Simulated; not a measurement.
## HgPd, settings compared

Run with:

```bash
dft run input.yaml --threads 1 --pin off --max-ram 2560MiB --backend cpu --events-out ev --progress --plain --runs-dir out
```

Input:

```yaml
crystal:
  lattice:
    - [4.536529, 0.0, 0.0]
    - [0.0, 4.536529, 0.0]
    - [0.0, 0.0, 3.70225]
  atoms:
    - { symbol: Hg, position: [0.0, 0.5, 0.5] }
    - { symbol: Hg, position: [0.5, 0.0, 0.5] }
    - { symbol: Pd, position: [0.0, 0.0, 0.0] }
    - { symbol: Pd, position: [0.5, 0.5, 0.0] }
  symmetry: { tolerance: 0.0003 }
kpoints:
  mp_grid: { grid: [4, 4, 5], shift: [0, 0, 0] }
magnetization:
  spin_polarized: false
scf:
  occupations: { method: fermi_dirac }
hamiltonian:
  pseudopotentials: { kind: paw }
  xc: pbe
basis:
  ecutwfc: 420
output:
  forces: true
  stress: true
  eigenvalues: true
relax:
  max_steps: 40
  cell: {}
```

Origin of the cell: a known structure type with other elements, at an estimated volume, so it need not be a known compound.

The smearing width isn't typed, so it takes its default of 0.1 eV.

Output of this run (shortened):

```
SCF iter   1: F=—  HF=-41573.310975 eV  Δρ=3.67e-3  dr2=4.55e-3  defer=11
SCF iter   2: F=—  HF=-41573.312138 eV  Δρ=1.85e-3  dr2=1.23e-3  defer=15
SCF iter   3: F=—  HF=-41573.312001 eV  Δρ=1.82e-4  dr2=1.86e-5  defer=15
SCF iter   4: F=—  HF=-41573.312028 eV  Δρ=4.14e-5  dr2=1.72e-6  defer=15
SCF iter   5: F=—  HF=-41573.312028 eV  Δρ=1.20e-5  dr2=1.14e-7  defer=15
SCF iter   6: F=-41573.312028 eV  HF=-41573.312028 eV  Δρ=3.87e-6  dr2=8.58e-9
relax step   1: F+E_penalty+E_count = -41573.312028 eV  Δ(F+E_penalty+E_count) = +0.000e0 eV  max|allowed force component| = 0.0 eV/Å  Δτ_max = 0.0000 Å  P = -5.458 GPa  Ω = 76.193 Å³  (6 SCF […]
relax step   2: F+E_penalty+E_count = -41573.298672 eV  Δ(F+E_penalty+E_count) = +1.336e-2 eV  max|allowed force component| = 0.0 eV/Å  Δτ_max = 0.0000 Å  P = +8.553 GPa  Ω = 67.690 Å³  energ […]
relax step   3: F+E_penalty+E_count = -41573.400251 eV  Δ(F+E_penalty+E_count) = -8.822e-2 eV  max|allowed force component| = 0.0 eV/Å  Δτ_max = 0.0000 Å  P = -1.111 GPa  Ω = 72.743 Å³  energ […]
relax step   4: F+E_penalty+E_count = -41573.407474 eV  Δ(F+E_penalty+E_count) = -7.223e-3 eV  max|allowed force component| = 0.0 eV/Å  Δτ_max = 0.0000 Å  P = -0.309 GPa  Ω = 72.209 Å³  energ […]
relax step   5: F+E_penalty+E_count = -41573.410092 eV  Δ(F+E_penalty+E_count) = -2.618e-3 eV  max|allowed force component| = 0.0 eV/Å  Δτ_max = 0.0000 Å  P = +0.200 GPa  Ω = 71.881 Å³  energ […]
relax step   6: F+E_penalty+E_count = -41573.410131 eV  Δ(F+E_penalty+E_count) = -3.924e-5 eV  max|allowed force component| = 0.0 eV/Å  Δτ_max = 0.0000 Å  P = +0.038 GPa  Ω = 71.981 Å³  energ […]
relax step   7: F+E_penalty+E_count = -41573.410127 eV  Δ(F+E_penalty+E_count) = +4.166e-6 eV  max|allowed force component| = 0.0 eV/Å  Δτ_max = 0.0000 Å  P = +0.001 GPa  Ω = 72.004 Å³  energ […]
relax step   8: F+E_penalty+E_count = -41573.408361 eV  Δ(F+E_penalty+E_count) = +1.766e-3 eV  max|allowed force component| = 0.0 eV/Å  Δτ_max = 0.0000 Å  P = +0.013 GPa  Ω = 72.004 Å³  stress off target by 1.60e-2 GPa […]
SCF 8 converged in 6 iterations: F = -41573.408361 eV  dr2 = 3.17e-12
basis re-selected at this cell: Δ(F+E_penalty+E_count) = +1.766e-3 eV, ΔP = +0.013 GPa vs the last step (what re-selecting the basis moved, of the pressure what is left beyond the Pulay corre […]
SCF converged after 6 iterations
Free energy (F): -41573.408361 eV
Harris-Foulkes:  -41573.408361 eV  (|F-HF|=7.28e-12)
Internal energy: -41573.388895 eV  (E = F + TS)
E sigma→0 (E₀):  -41573.398628 eV
Entropy (-TS):   -0.019466 eV (-4.866 meV/atom)
Fermi energy:    18.107085 eV
--- Per-component energies (eV) ---
  E_band       = -978.188799
  E_kinetic    = 2236.054568
  E_local      = -8191.111895  (includes V_loc(G=0)·N_el)
  E_nonlocal   = 580.671904
  E_hartree    = 3442.938959
  E_xc         = -778.596724
  E_vxc        = -948.522501  (∫ρ·V_xc dr)
  E_paw        = -27389.737783  (= ΣΔE_a)
  E_vpaw       = -1541.161097  (= ΣTr[D̂ρ^β])
  E_aug_tail   = 0.002343  (compensation charges beyond the density's cutoff)
  E_ewald      = -11473.610267
  E_smearing   = -0.019466  (= −TS)
  Σ components = -41573.408361   (vs F -41573.408361, Δ=0.00e0)
--- Forces (eV/Å), atoms counted from 1 ---
  atom   1  Hg     0.000000     0.000000    -0.000000
  atom   2  Hg     0.000000     0.000000    -0.000000
  atom   3  Pd     0.000000     0.000000    -0.000000
  atom   4  Pd     0.000000     0.000000    -0.000000
  max |Σ_I F_I| component: 0.0 eV/Å
--- Stress (GPa, compression-positive) ---
        0.015992      -0.000000       0.000000
        0.000000       0.015992       0.000000
        0.000000       0.000000       0.008382
  P = ⅓ Tr σ = 0.0135 GPa (0.135 kbar)
--- Relaxed structure (7 steps of the walk, 6 accepted, 1 SCFs on fresh bases) ---
  F+E_penalty+E_count = -41573.408361 eV   max|allowed force component| = 0.0 eV/Å   (the final SCF, on the basis selected at the relaxed cell)
  cell:  # Å, volume = 72.0041 Å³
    - [4.366389, 0.0, 0.0]
    - [0.0, 4.366389, 0.0]
    - [0.0, 0.0, 3.776697]
  atoms:
    - { symbol: Hg, position: [0.0, 0.5, 0.500000] }
    - { symbol: Hg, position: [0.5, 0.0, 0.500000] }
    - { symbol: Pd, position: [0.0, 0.0, 0.0] }
    - { symbol: Pd, position: [0.5, 0.5, 0.0] }
```

The same input was run again with these changes:

1. `basis.ecutwfc` 420 → "18.4 Ry"
2. `scf.initial_density.chi_scale` default → 0.3
3. `crystal.symmetry` { tolerance: 0.0003 } → { detect: false }; `scf.n_extra_bands` default → 2
4. `relax.f_tol` default → 1.0e-09; `relax.max_steps` 40 → 30; `scf.max_iter` default → 75

```
 run                       end  SCF iterations  volume (Å³/atom)  max force component (eV/Å)  moment (μB)  ΔE(σ→0) (meV/atom)
base                 converged              51             18.00                       0.000            –                   0
   1  relaxation steps ran out             256                 –                           –            –                   –
   2                 converged              53             18.00                       0.000            –                0.00
   3                 converged              39             18.00                       0.000            –                0.01
   4                 converged              45             18.00                       0.000            –                0.00
```

Energies are compared only where functional, datasets, charge and starting cell are the same.

Caveats of the base run: no spin-orbit coupling, though heavy elements are present; the k mesh is coarse if the cell is a metal; the relaxation held the start's symmetry, so the end may be a saddle point.

Run 3: the displaced walk ended near the symmetry of the start; the program displaced the start to leave a saddle point.

The base run took 16 s of wall time on 1 CPU thread(s) of a shared host, from the program's own first density.
